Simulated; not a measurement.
## BaHfS₃ (P4/mbm) at 2 levels of theory

One geometry, relaxed with PBE; plane waves with PAW potentials, scalar-relativistic. No spin polarisation. Gaps are the least over mesh and band path; pressure is positive in compression.

```
CELL_PARAMETERS angstrom
6.98472 0.00000 0.00000
0.00000 6.98472 0.00000
0.00000 0.00000 5.09759
ATOMIC_POSITIONS crystal
Ba 0.00000 0.50000 0.50000
Ba 0.50000 0.00000 0.50000
Hf 0.50000 0.50000 0.00000
Hf 0.00000 0.00000 0.00000
S 0.80084 0.30084 0.00000
S 0.69916 0.80084 0.00000
S 0.50000 0.50000 0.50000
S 0.19916 0.69916 0.00000
S 0.30084 0.19916 0.00000
S 0.00000 0.00000 0.50000
```

```json
{"level": "PBE", "cutoff (eV)": "420", "k mesh": "4×4×6", "gap (eV)": "0.88", "pressure (GPa)": "0.0"}
```

Question: What comes out on the same cell with PBEsol?

Answer:
```json
{"level": "PBEsol", "cutoff (eV)": "420", "k mesh": "4×4×6", "gap (eV)": "0.78", "pressure (GPa)": "-3.0"}
```

Spin-orbit coupling matters for the bands of heavy elements and is left out.

The cell was found from a structure generator's guess, not taken from experiment.

Wall times with 10 atoms in the input, where recorded: PBE cell relaxation, 79 s; PBEsol single point, 3.6 min; PBE single point, 3.7 min. They ran on one thread of Arm Neoverse V2. The times give a sense of scale, and aren't a controlled comparison. The hosts were shared, so the times are rough. The program was a development build.
